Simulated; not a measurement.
Molecular dynamics on a 2×2×2 supercell (32 atoms) of LuScN₂ (ordering on rocksalt), relaxed with r2SCAN. Forces come from PBE in a plane-wave code: constant energy and volume (NVE), velocities drawn at 600 K, steps of 1.5 fs. Spin polarisation is off, nuclei are classical, and the run is far too short for thermal averages. The structure comes from a prototype and may be hypothetical.

```yaml
crystal:
  lattice:
    - [6.5451965625, 0.0, 0.0]
    - [0.0, 6.5451965625, 0.0]
    - [0.0, 0.0, 9.2376478289]
  atoms:
    - { symbol: Sc, position: [0.0, 0.0, 0.0] }
    - { symbol: "N", position: [0.0, 0.0, 0.25] }
    - { symbol: Lu, position: [0.25, 0.25, 0.25] }
    - { symbol: "N", position: [0.25, 0.25, 0.0] }
    - { symbol: Sc, position: [0.0, 0.0, 0.5] }
    - { symbol: "N", position: [0.0, 0.0, 0.75] }
    - { symbol: Lu, position: [0.25, 0.25, 0.75] }
    - { symbol: "N", position: [0.25, 0.25, 0.5] }
    - { symbol: Sc, position: [0.0, 0.5, 0.0] }
    - { symbol: "N", position: [0.0, 0.5, 0.25] }
    - { symbol: Lu, position: [0.25, 0.75, 0.25] }
    - { symbol: "N", position: [0.25, 0.75, 0.0] }
    - { symbol: Sc, position: [0.0, 0.5, 0.5] }
    - { symbol: "N", position: [0.0, 0.5, 0.75] }
    - { symbol: Lu, position: [0.25, 0.75, 0.75] }
    - { symbol: "N", position: [0.25, 0.75, 0.5] }
    - { symbol: Sc, position: [0.5, 0.0, 0.0] }
    - { symbol: "N", position: [0.5, 0.0, 0.25] }
    - { symbol: Lu, position: [0.75, 0.25, 0.25] }
    - { symbol: "N", position: [0.75, 0.25, 0.0] }
    - { symbol: Sc, position: [0.5, 0.0, 0.5] }
    - { symbol: "N", position: [0.5, 0.0, 0.75] }
    - { symbol: Lu, position: [0.75, 0.25, 0.75] }
    - { symbol: "N", position: [0.75, 0.25, 0.5] }
    - { symbol: Sc, position: [0.5, 0.5, 0.0] }
    - { symbol: "N", position: [0.5, 0.5, 0.25] }
    - { symbol: Lu, position: [0.75, 0.75, 0.25] }
    - { symbol: "N", position: [0.75, 0.75, 0.0] }
    - { symbol: Sc, position: [0.5, 0.5, 0.5] }
    - { symbol: "N", position: [0.5, 0.5, 0.75] }
    - { symbol: Lu, position: [0.75, 0.75, 0.75] }
    - { symbol: "N", position: [0.75, 0.75, 0.5] }
kpoints:
  mp_grid: { grid: [2, 2, 2] }
hamiltonian:
  xc: pbe
scf:
  occupations: { method: fermi_dirac, width: 0.052 }
md:
  ensemble: nve
  temperature: 600
  timestep: 1.5
  n_steps: 40
  initial_velocities: maxwell_boltzmann
  seed: 6299
```

Command: `dft run input.yaml --threads 4 --pin off --max-ram 3686MiB --backend cpu --events-out ev --progress --plain --runs-dir out`. It ended after 7.6 min on 4 threads of Arm Neoverse N1, on a shared host; peak host memory 2.6 GiB.

```csv
step,t (fs),T (K),free energy F from step 0 (meV/atom),kinetic energy (meV/atom),largest force (eV/Å)
0,0,600,0.0,75.1,0.00
1,1.5,595,0.7,74.5,0.31
2,3,579,2.6,72.5,0.60
3,4.5,553,5.8,69.3,0.86
4,6,520,10.1,65.1,1.10
5,7.5,479,15.1,60.0,1.32
6,9,436,20.6,54.6,1.52
7,10.5,391,26.2,49.0,1.69
8,12,349,31.5,43.7,1.83
9,13.5,312,36.2,39.0,2.01
10,15,280,40.1,35.1,2.19
11,16.5,257,43.1,32.2,2.35
12,18,243,44.9,30.4,2.47
13,19.5,236,45.7,29.5,2.55
14,21,237,45.6,29.6,2.58
15,22.5,243,44.8,30.5,2.56
16,24,254,43.4,31.8,2.50
```

The temperature starts at 600 K, is lowest at step 13 (236 K, 19.5 fs) and ends at 254 K. The atoms start on their lattice sites with kinetic energy alone, so much of it first passes into potential energy. The conserved energy stays within 0.14 meV an atom. By the last step the atoms have moved 0.12 Å in the root mean square, the drift of the whole cell taken out, 0.31 Å at most. The job's limit cut the run after 16 of 40 steps.

Positions (Å) and forces (eV/Å) at step 16:
```
Sc   0.013  -0.042  -0.024    -0.447   0.458  -0.330
N    0.029   0.002   2.531    -0.641  -0.056  -1.403
Lu   1.679   1.553   2.274    -0.106   1.255   0.039
N    1.699   1.516  -0.028    -0.263   0.776  -0.096
Sc   0.071  -0.018   4.606    -0.534   0.008   0.218
N   -0.102  -0.012   6.988     0.780   0.331  -0.208
Lu   1.552   1.659   6.921     1.070  -0.046   0.034
N    1.793   1.725   4.595    -1.088  -0.725   0.041
Sc  -0.068   3.334   0.015     0.275  -0.615  -0.829
N   -0.078   3.204   2.000     0.712   0.700   2.287
Lu   1.625   4.939   2.347     0.738  -0.660  -0.824
N    1.676   4.988  -0.007    -0.570  -0.613  -0.051
Sc   0.005   3.338   4.631    -0.292  -0.336   0.515
N    0.016   3.240   6.821    -0.795   0.425  -0.010
Lu   1.643   4.923   6.968     0.155  -0.239  -0.646
N    1.644   4.955   4.603    -0.380  -0.378   0.104
Sc   3.203   0.000   0.016     0.663  -0.114   0.079
N    3.272  -0.030   2.173     0.115  -0.007   0.588
Lu   4.968   1.652   2.346    -0.735  -0.633  -0.965
N    4.874   1.576  -0.023     0.206   0.575  -0.089
Sc   3.330   0.141   4.694    -0.583  -1.010  -0.879
N    3.154   0.000   6.762     1.206   0.168   0.788
Lu   4.883   1.598   6.943    -0.090   0.798  -0.176
N    4.902   1.635   4.557     0.290   0.175   0.788
Sc   3.263   3.197  -0.033    -0.277   0.263   0.143
N    3.133   3.276   2.265     1.219  -0.003   0.346
Lu   4.928   4.905   2.282    -0.691   0.243   0.151
N    5.003   4.935  -0.038    -0.195  -0.416   0.186
Sc   3.229   3.290   4.557     0.365   0.444   0.280
N    3.232   3.324   6.982     0.019  -0.529   0.142
Lu   4.921   4.923   6.926    -0.587  -0.643  -0.456
N    4.933   4.818   4.571     0.463   0.405   0.231
```
